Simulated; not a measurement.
**Simulated XPS, UPS and emission spectra of CdSe**

What would valence photoemission of CdSe look like, and what sets its shape?

Program: an electronic-structure code. Level of theory: DFT, PBEsol, plane-wave PAW, default files, scalar-relativistic, in the first sound run; inputs show where later runs differ. Results are calculated unless marked as measured.

The database entry behind the starting cell differs from later determinations by our own check (inner coordinate of an old entry), so it need not match the best structure at ambient conditions.

### 1. The starting structure

Symmetry: P6_3mc, No. 186, hexagonal system. Conventional cell: a = 4.300 Å, b = 4.300 Å, c = 7.020 Å, α = 90.00°, β = 90.00°, γ = 120.00°. Cd has 4 Se at 2.61 to 2.70 Å nearest. Nearest to Se lie 4 Cd at 2.61 to 2.70 Å. Farther neighbours and most contacts between anions are not listed.

### 2. Self-consistent run, DOS and bands

First the ground state, then the DOS by atom and shell, which the cross sections turn into spectra. The DOS is taken on a denser mesh than the density.

The input, input.yaml:

```yaml
crystal:
  lattice:
    - [4.3, 0.0, 0.0]
    - [-2.15, 3.7239092363, 0.0]
    - [0.0, 0.0, 7.02]
  atoms:
    - { symbol: Cd, position: [0.6666666667, 0.3333333333, 0.5] }
    - { symbol: Cd, position: [0.3333333333, 0.6666666667, 0.0] }
    - { symbol: Se, position: [0.6666666667, 0.3333333333, 0.885] }
    - { symbol: Se, position: [0.3333333333, 0.6666666667, 0.385] }
kpoints:
  mp_grid: { grid: [6, 6, 4] }
  band_path:
    path:
      - [[0.0, 0.0, 0.0], [0.5, 0.0, 0.0], [0.333333, 0.333333, 0.0], [0.0, 0.0, 0.0], [0.0, 0.0, 0.5], [0.5, 0.0, 0.5], [0.333333, 0.333333, 0.5], [0.0, 0.0, 0.5]]
      - [[0.5, 0.0, 0.5], [0.5, 0.0, 0.0]]
      - [[0.333333, 0.333333, 0.5], [0.333333, 0.333333, 0.0]]
    npoints: 10
scf:
  occupations: { method: fermi_dirac, width: 0.02 }
  n_extra_bands: 12
hamiltonian:
  xc: pbesol
  pseudopotentials: { kind: paw }
output:
  forces: true
  stress: true
  dos:
    projected: true
    de: 0.05
    e_range: [-28, 12]
    nscf_kmesh: { grid: [12, 12, 6] }
  fatbands: true
  write_density: true
  write_potential: true
  elf: true
  volumetric_format: npy
```

Launch:

```console
$ dft run input.yaml --threads 2 --pin off --max-ram 4096MiB --backend cpu --events-out ev --progress --plain --runs-dir out
```

Numbers of over 12 decimals in the logs are rounded to 6 here.

Log:

```text
scf.n_extra_bands = 12 over 36 filled bands (N_el = 72.0): the run solves 48 bands
Engine: dft, aarch64-unknown-linux-gnu
Pseudopotentials: kind: paw
Pseudopotential: Cd, paw, valence charge 20, recommended cutoff 420 eV (normal), Cd.paw
Pseudopotential: Se, paw, valence charge 16, recommended cutoff 420 eV (normal), Se.paw
Functional definition: PBEsol
  exchange = pbesol_x
  correlation = pbesol_c
Crystal: 4 atoms, lattice volume = 112.410 Å³
Basis set: ecut = 420 eV, 2189 PW (Γ), exchange–correlation on 60×60×96 points (8 copies of the dense FFT grid, shifted against one another)
Bands: 48, of which v1, the nominal top of the filled ones, is band 36 counted from 1 (35 counted from 0)
Symmetry: 12 space group operations
Space group: P63mc (ITA 186), of the structure as read, at distance tolerance 4.8e-5 Å
k-points: 21 of 144 (time reversal used)
Non-local potential: Cd, projectors of the file, l = 0: 3, l = 1: 2, l = 2: 2, l = 3: 1
Non-local potential: Se, projectors of the file, l = 0: 2, l = 1: 2, l = 2: 3, l = 3: 1
PAW form: soft (Blöchl's): semilocal exchange-correlation on the pseudo side does not see the compensation charge
PAW frozen core: Cd, regenerated for the run's functional, and the local potential with it (the file was generated under x = pbe(κ = 0.804, μ = 0.219515), c = pbe(β = 0.066725))
PAW frozen core: Se, regenerated for the run's functional, and the local potential with it (the file was generated under x = pbe(κ = 0.804, μ = 0.219515), c = pbe(β = 0.066725))
PAW one-centre angular grid: Cd, 590 points (default); XC on 64 Gauss nodes
PAW one-centre angular grid: Se, 590 points (default); XC on 64 Gauss nodes
Initial density: superposition of atomic densities (neutral atoms: chi_scale 0, normalization atom), corrected by the library's trained network
Initial wavefunctions: pseudopotential atomic-orbital guess
Functional: x = pbesol(κ = 0.804, μ = 0.123457), c = pbesol(β = 0.046)
SCF iter   1: F=—  HF=-27218.799512 eV  |F-HF|=—  |Δ(HF+E_count)|=         —  Δρ=4.18e-3  dr2=2.29e-2  ethr=1.77e-3  ⟨swp⟩=6.2  Hψ=3855  notcnv=0  defer=20
preconditioner: auto → Resta (q_TF=auto, 2.533 Å⁻¹)  ε∞=3.4  [insulator: Δε(μ)=0.537 eV  Ē_g=13.571 eV  σ=0.020 eV  W_gap=1.00  n_scr=34 (ndim 8)  ℏωp=21.0 eV  f_vac=0.201  D(μ)=0.00/eV (n_scr^D=0)  ε∞_Penn≈3.4]
SCF iter   2: F=—  HF=-27218.793433 eV  |F-HF|=—  |Δ(HF+E_count)|=   6.08e-3  Δρ=1.54e-3  dr2=3.97e-3  ethr=3.19e-5  ⟨swp⟩=2.0  Hψ=1655  notcnv=0  defer=108
SCF iter   3: F=—  HF=-27218.792778 eV  |F-HF|=—  |Δ(HF+E_count)|=   6.55e-4  Δρ=5.11e-4  dr2=3.90e-4  ethr=5.51e-6  ⟨swp⟩=2.0  Hψ=1350  notcnv=0  defer=108
SCF iter   4: F=—  HF=-27218.792904 eV  |F-HF|=—  |Δ(HF+E_count)|=   1.26e-4  Δρ=1.58e-4  dr2=3.99e-5  ethr=5.42e-7  ⟨swp⟩=2.0  Hψ=1265  notcnv=0  defer=108
SCF iter   5: F=—  HF=-27218.792982 eV  |F-HF|=—  |Δ(HF+E_count)|=   7.81e-5  Δρ=3.72e-5  dr2=1.91e-6  ethr=5.55e-8  ⟨swp⟩=2.0  Hψ=1266  notcnv=0  defer=108
SCF iter   6: F=—  HF=-27218.792986 eV  |F-HF|=—  |Δ(HF+E_count)|=   4.67e-6  Δρ=1.77e-5  dr2=3.53e-7  ethr=2.65e-9  ⟨swp⟩=2.0  Hψ=1488  notcnv=0  defer=108
SCF iter   7: F=-27218.792987 eV  HF=-27218.792986 eV  |F-HF|=7.15e-8  |Δ(HF+E_count)|=   5.05e-8  Δρ=4.40e-6  dr2=2.77e-8  ethr=1.39e-10  ⟨swp⟩=13.5  Hψ=7331  notcnv=0
SCF 1 converged in 7 iterations: F = -27218.792987 eV  dr2 = 2.77e-8
  Residual-converged pass: ⟨swp⟩=1.0  Hψ=1093  notcnv=0  max |occ|·‖R‖ = 6.9e-9 eV (tolerance 1.0e-8 eV)  dr2=2.77e-8  dr2_onsite=3.59e-9  max |Δocc| = 1.7e-17
  greatest PAW one-centre occupation: 1.000 electrons in one spin orbital (limit 2), on the Cd atom at site 1 (counted from 0), in its partial waves of l = 0
NSCF: frozen V_eff on 93 k-points
NSCF: frozen V_eff on 76 k-points
SCF converged after 7 iterations
Free energy (F): -27218.792987 eV
Harris-Foulkes:  -27218.792986 eV  (|F-HF|=7.15e-8)
Internal energy: -27218.792987 eV  (E = F + TS)
E sigma→0 (E₀):  -27218.792987 eV
Fermi energy:    7.642646 eV
--- Per-component energies (eV) ---
  E_band       = -1788.649791
  E_kinetic    = 1247.260959
  E_local      = -12783.409750  (includes V_loc(G=0)·N_el)
  E_nonlocal   = -1112.131705
  E_hartree    = 6070.594655
  E_xc         = -557.151878
  E_vxc        = -637.715709  (∫ρ·V_xc dr)
  E_paw        = -11763.652160  (= ΣΔE_a)
  E_vpaw       = -643.845542  (= ΣTr[D̂ρ^β])
  E_aug_tail   = -0.001159  (compensation charges beyond the density's cutoff)
  E_ewald      = -8323.002769
  E_core_change = 2.700820  (= ΣΔE_core)
  E_smearing   = -0.000000  (= −TS)
  E_closure    = 0.000000  (closes the sum)
  Σ components = -27218.792987   (vs F -27218.792987, Δ=0.00e0)
--- Forces (eV/Å), atoms counted from 1 ---
  atom   1  Cd    -0.00000000     0.00000000     0.26554831
  atom   2  Cd    -0.00000000    -0.00000000     0.26554831
  atom   3  Se     0.00000000     0.00000000    -0.26553083
  atom   4  Se    -0.00000000    -0.00000000    -0.26553083
  max |Σ_I F_I| component: 3.50e-5 eV/Å
--- Stress (GPa, compression-positive) ---
        0.775481       0.000000       0.000000
        0.000000       0.775481       0.000000
        0.000000       0.000000      -1.065772
  P = ⅓ Tr σ = 0.1617 GPa (1.617 kbar)
--- Band table (eV; the first three rows and the last of 21) ---
  k-point 0: bands = [... 32 lower, 6.6192, 7.3321, 7.3449, 7.3449, 7.9217, 9.3614, 13.1562, 13.1562, ... 8 higher]
  k-point 1: bands = [... 32 lower, 6.7182, 6.7182, 7.2306, 7.2306, 8.9836, 9.4665, 12.9481, 13.2383, ... 8 higher]
  k-point 2: bands = [... 32 lower, 6.9668, 6.9668, 6.9668, 6.9668, 9.5860, 9.5860, 13.0589, 13.0589, ... 8 higher]
  k-point 20: bands = [... 32 lower, 4.8214, 4.8214, 6.2781, 6.2781, 11.0539, 11.0539, 13.1396, 13.1396, ... 8 higher]
```

The job ended after 33 s (2 threads of Arm Neoverse V2, shared host; peak memory 0.55 GiB; 66 s of CPU time).

Numbers from this step:

```yaml
free_energy: -27218.7930 eV
fermi_energy: 7.643 eV
gap_by_band_count: 0.5768 eV
symmetry_operations: 12
pressure: 0.1617 GPa
zero_of_energy: Fermi level
share_of_occupied_states_in_no_projected_shell: 0.0107 of the occupied states in the window
dos_at_the_fermi_level: 0 states/eV/cell
gap_on_the_path: 0.577 eV
```

The electronic bands at the labelled points (eV, zero at the Fermi level; v1 is the highest filled band, c1 the lowest empty one):

```
    point     v4     v3     v2     v1    c1    c2    c3    c4
        Γ  -1.03  -0.31  -0.30  -0.30  0.28  1.72  5.51  5.51
  halfway  -2.50  -1.66  -0.75  -0.73  2.23  3.06  4.81  5.50
        M  -2.90  -2.18  -1.56  -1.14  2.84  2.91  4.40  5.77
  halfway  -2.99  -2.47  -1.73  -1.64  3.57  3.88  4.25  5.74
        K  -3.41  -2.12  -2.12  -2.11  3.96  4.45  4.45  6.64
  halfway  -2.82  -2.02  -1.07  -0.87  2.68  3.71  4.74  5.12
        Γ  -1.03  -0.31  -0.30  -0.30  0.28  1.72  5.51  5.51
  halfway  -0.93  -0.93  -0.41  -0.41  1.34  1.82  5.30  5.59
        A  -0.68  -0.68  -0.68  -0.68  1.94  1.94  5.41  5.41
  halfway  -1.67  -1.67  -1.23  -1.23  3.00  3.00  4.58  4.58
        L  -1.70  -1.70  -1.61  -1.61  2.58  2.58  4.40  4.40
  halfway  -2.35  -2.35  -1.43  -1.43  3.11  3.11  4.85  4.85
        H  -2.82  -2.82  -1.37  -1.37  3.41  3.41  5.49  5.49
  halfway  -1.69  -1.69  -1.53  -1.53  3.39  3.39  4.57  4.57
        A  -0.68  -0.68  -0.68  -0.68  1.94  1.94  5.41  5.41
jump to L  -1.70  -1.70  -1.61  -1.61  2.58  2.58  4.40  4.40
  halfway  -2.43  -2.04  -1.38  -1.31  2.43  2.96  4.76  4.80
        M  -2.90  -2.18  -1.56  -1.14  2.84  2.91  4.40  5.77
jump to H  -2.82  -2.82  -1.37  -1.37  3.41  3.41  5.49  5.49
  halfway  -3.25  -2.34  -1.75  -1.75  3.95  3.95  4.42  6.01
        K  -3.41  -2.12  -2.12  -2.11  3.96  4.45  4.45  6.64
```

Of the projections kept (Cd s, Cd d, Se s, Se p, not projected), the largest for each band there; the rest of the weight can lie on other orbitals:

```
point         v4         v3         v2         v1                  c1                  c2                  c3                  c4
    Γ  Se p 0.91  Se p 0.91  Se p 0.92  Se p 0.92           Cd s 0.71           Cd s 0.59  not projected 0.99  not projected 0.99
    M  Se p 0.90  Se p 0.93  Se p 0.89  Se p 0.91           Cd s 0.54  not projected 0.52  not projected 0.92  not projected 0.55
    K  Se p 0.94  Se p 0.91  Se p 0.91  Se p 0.90  not projected 0.97           Cd s 0.56           Cd s 0.56  not projected 0.99
    Γ  Se p 0.91  Se p 0.91  Se p 0.92  Se p 0.92           Cd s 0.71           Cd s 0.59  not projected 0.99  not projected 0.99
    A  Se p 0.91  Se p 0.91  Se p 0.91  Se p 0.91           Cd s 0.54           Cd s 0.54  not projected 0.87  not projected 0.87
    L  Se p 0.92  Se p 0.92  Se p 0.90  Se p 0.90  not projected 0.46  not projected 0.46  not projected 0.77  not projected 0.77
```

The DOS has structure finer than the step of the table below, so its rows give means over 1 eV, whole bins alone (the curve runs from -14.4 to 9.53 eV). Peaks (eV: height): total -12.5: 20.2, -8.1: 48.6, -7.9: 41.0, 4.6: 6.33; Cd 4d -8.1: 46.0, -7.9: 40.2; Se 4p -8.1: 2.45, -4.4: 3.26, -1.4: 5.68, 3.1: 0.790; Se 4s -12.5: 17.9; Cd 5s -12.6: 0.913, -4.4: 1.77, 3.1: 1.38, 4.6: 0.538.

* holds the states left over by the projection beside any projected weight of its own. The DOS by E, zero at the Fermi level; means over each step; values in states/eV/cell:

```
E (eV)   total    Cd 4d    Se 4p    Se 4s   Cd 5s   Cd 5p*
   -13    2.41    0.129  0.00317     2.03   0.240  0.00124
   -12    1.59    0.121  0.00135     1.41  0.0525  0.00101
   -11       0        0        0        0       0        0
   -10       0        0        0        0       0        0
    -9       0        0        0        0       0        0
    -8    18.5     17.8    0.520   0.0872  0.0632   0.0149
    -7    1.49     1.36   0.0116    0.104  0.0113  0.00340
    -6       0        0        0        0       0        0
    -5   0.360  0.00855    0.226  0.00228   0.120  0.00287
    -4    2.81    0.101     1.74   0.0874   0.854   0.0351
    -3    1.64   0.0727     1.30   0.0512   0.160   0.0570
    -2    3.69    0.160     3.26   0.0259  0.0837    0.163
    -1    3.38    0.176     3.05  0.00647  0.0192    0.127
     0   0.113  0.00725    0.103   9.9e-5  2.7e-4  0.00215
     1  0.0504   5.5e-4   0.0145  0.00776  0.0266  0.00106
     2   0.506  0.00226    0.133   0.0474   0.258   0.0654
     3    2.60  0.00608    0.602   0.0982    1.10    0.799
     4    1.10  0.00235    0.248   0.0109   0.362    0.479
     5    3.41  0.00709    0.308   0.0106   0.313     2.77
     6    3.21  0.00407    0.123  0.00312  0.0952     2.98
     7    2.97  0.00361    0.102  0.00328  0.0945     2.77
     8    2.20  0.00194   0.0573  0.00121  0.0466     2.10
     9    2.48  0.00189   0.0347  0.00104  0.0233     2.42
```

This run's widths, added to any smearing of the DOS itself: Gaussian 0.2 eV, Lorentzian 0.2 eV plus 0.08 an eV of depth. Intensity against binding energy, zero at the Fermi level; values in % of the maximum within 13 eV:

```
binding energy (eV)  60 eV  400 eV  1486.7 eV  5414.7 eV
               -1.0  0.307   0.401      0.460      0.671
               -0.5  0.365   0.511      0.601      0.909
                0.0  0.481   0.777      0.955       1.53
                0.5   1.11    2.46       3.26       5.64
                1.0   2.20    5.68       7.72       13.8
                1.5   2.83    7.78       10.7       19.4
                2.0   2.29    6.08       8.34       15.3
                2.5   1.96    4.81       6.53       12.2
                3.0   1.75    3.66       4.86       9.19
                3.5   1.85    3.32       4.29       8.42
                4.0   2.38    4.54       6.00       12.5
                4.5   2.58    4.59       5.95       11.9
                5.0   2.70    3.26       3.65       5.36
                5.5   3.71    3.95       4.11       4.87
                6.0   5.82    5.97       6.08       6.61
                6.5   10.7    10.8       10.9       11.3
                7.0   24.9    25.0       25.1       25.8
                7.5   66.9    67.0       67.1       68.0
                8.0   96.9    96.9       96.9       96.8
                8.5   42.7    42.8       42.8       43.1
                9.0   15.9    16.0       16.1       16.7
                9.5   7.87    8.00       8.12       8.90
               10.0   4.69    4.85       5.02       6.12
               10.5   3.16    3.40       3.64       5.29
               11.0   2.37    2.76       3.15       5.89
               11.5   2.04    2.78       3.52       8.73
               12.0   2.23    3.85       5.47       16.9
               12.5   2.62    5.31       8.02       27.1
               13.0   1.85    3.66       5.47       18.3
               13.5   1.14    1.97       2.80       8.66
               14.0  0.803    1.23       1.66       4.65
```

Maxima picked by a test of local sharpness, so broad peaks and shoulders can be missing; peaks within 0.45 eV of a curve's cut are left out. Valence peaks, by row:

```
photon energy (eV)  binding energy (eV)  height (% of the maximum within 13 eV)  main shell  its share (%)
                60                  7.9                                     100       Cd 4d          99.89
               400                 12.5                                   5.337       Se 4s          60.59
               400                  7.9                                     100       Cd 4d          99.24
               400                  4.3                                    5.07       Se 4p          44.57
               400                  1.4                                   8.004       Se 4p          71.16
              1487                 12.5                                   8.058       Se 4s          72.94
              1487                  7.9                                     100       Cd 4d          98.78
              1487                 4.25                                   6.741       Se 4p          50.89
              1487                  1.4                                      11       Se 4p           78.2
              5415                12.55                                   27.25       Se 4s          89.81
              5415                  7.9                                     100       Cd 4d          96.59
              5415                 4.25                                   14.15       Se 4p          47.87
              5415                  1.4                                   19.97       Se 4p          85.05
```

(Continued in part 2 of 4.)

[Logs are printed without paths, hosts, clocks, repeated set-up lines and the standing remarks that a program may print on its own settings, such as how far it seeks lower states.]

[Hosts, paths, dates, database ids (printed as entryN), source tags and the programs' standing remarks are cut or masked in the printed files.]

[Maps of the electrostatic potential energy from the program leave out the sawtooth potential of an applied field or a dipole correction, so their vacuum need not be flat; work functions include it.]

[Peak lists hold at most the 14 tallest peaks of each spectrum; further lines can be left out.]
